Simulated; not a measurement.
Trial structures of Sn2F: starts and ends

Level of theory: DFT PBE, scalar-relativistic, plane waves, PAW. All cells share a 420 eV cutoff and Γ-centred k meshes spaced at most about 0.3 Å⁻¹ (about 0.25 or finer for metals, 2π included). No spin polarisation in the final relaxations.

Each guess was relaxed in cell and atoms at zero pressure, within the symmetry of its start. All energies are static (0 K, no zero-point motion). Coordination counts F atoms around Sn (those within 1.25 times the shortest such distance or 1.15 times the sum of covalent radii, 1.27 where that leaves under three; the shortest distance is added where it exceeds 1.18 times the sum of covalent radii; a slash parts the counts of unlike sites).

```tsv
guess	made from	start group	V start (Å³/atom)	end group	V end (Å³/atom)	coordination at the end	gap on mesh (eV)	E over the lowest end (meV/atom)
1	random cell	P6mm	27.9	?	?	?	?	?
2	Hf2S type	P6_3/mmc	20.7	P6_3/mmc	21.8	Sn 3 from 2.8 Å	0	0
3	Cu2Se type	F-43m	20.9	F-43m	25.1	Sn 4 from 2.9 Å/6 from 3.4 Å	0	212
4	random cell	P-3m1	27.6	P-3m1	21.4	Sn 3 from 2.8 Å	0	12
5	PrIr2 type	Fd-3m	22.0	Fd-3m	25.5	Sn 6 from 3.5 Å	0	480
6	EuGa2 type	P6/mmm	24.0	P6/mmm	22.1	Sn 6 from 3.3 Å	0	199
7	random cell	Fm-3m	24.2	Fm-3m (anti-fluorite)	23.0	Sn 4 from 2.8 Å	0	273
```

Guess 1 as it starts:

```
CELL_PARAMETERS angstrom
4.04709 0.00000 0.00000
-2.02355 3.50488 0.00000
0.00000 0.00000 5.90093
ATOMIC_POSITIONS crystal
Sn 0.33333 0.66667 0.02452
Sn 0.66667 0.33333 0.02452
F 0.00000 0.00000 0.45525
```

Task: Predict the end of this guess and its energy over the lowest end.

Result: It ends in space group P6/mmm (No. 191), with a = 5.011 Å, c = 3.139 Å, 22.7 Å³/atom and no gap. It lies 119 meV/atom over the lowest end, above guess 4 and below guess 6. Counting F atoms around Sn, this end has Sn 3 from 2.9 Å and the lowest (guess 2) has Sn 3 from 2.8 Å.

```
Sn F
1.0
     5.01069    0.00000    0.00000
    -2.50534    4.33938    0.00000
     0.00000    0.00000    3.13864
Sn F
2 1
Direct
  0.33333 0.66667 0.00000
  0.66667 0.33333 0.00000
  0.00000 0.00000 0.00000
```

The zero of energy is the elements' standard structures at the same level (F₂ as a molecule); no fitted shifts are applied. The references include grey tin.

Task: Is the lowest end bound against the elements?

Result: Yes: its formation energy is −0.80 eV/atom. A negative formation energy is needed for stability but isn't enough: competing phases decide.

For metals, differences of a few meV/atom aren't resolved. No dispersion correction is applied, so the spacing and binding between layers, chains or molecules are poorly described (P6_3/mmc), and this can change margins and order among such cells. In P-3m1, P6/mmm at 22.7 Å³/atom, P6/mmm at 22.1 Å³/atom, F-43m, Fm-3m an odd number of electrons in the primitive cell allows no gap without spin; a larger cell or a magnetic state could open one. A magnetic state wasn't ruled out in cells without spin, among them F-43m, Fm-3m. Cells relaxed within their symmetry can be saddle points. A lower structure may well exist outside this small set. Some candidate types were left out of the draw beforehand, so a known form may be missing.

Time and hardware: 7 of the runs behind this (PBE cell relaxation; inputs of 3 to 6 atoms) took 39 s to 2.2 min of wall time each (median 53 s), on one thread of Arm Neoverse V2. Launch command: `dft run input.yaml --threads 1 --pin off --max-ram 2560MiB --backend cpu --events-out ev --progress --plain --runs-dir out`. The hosts were shared, so the times are rough. The program was a development build.
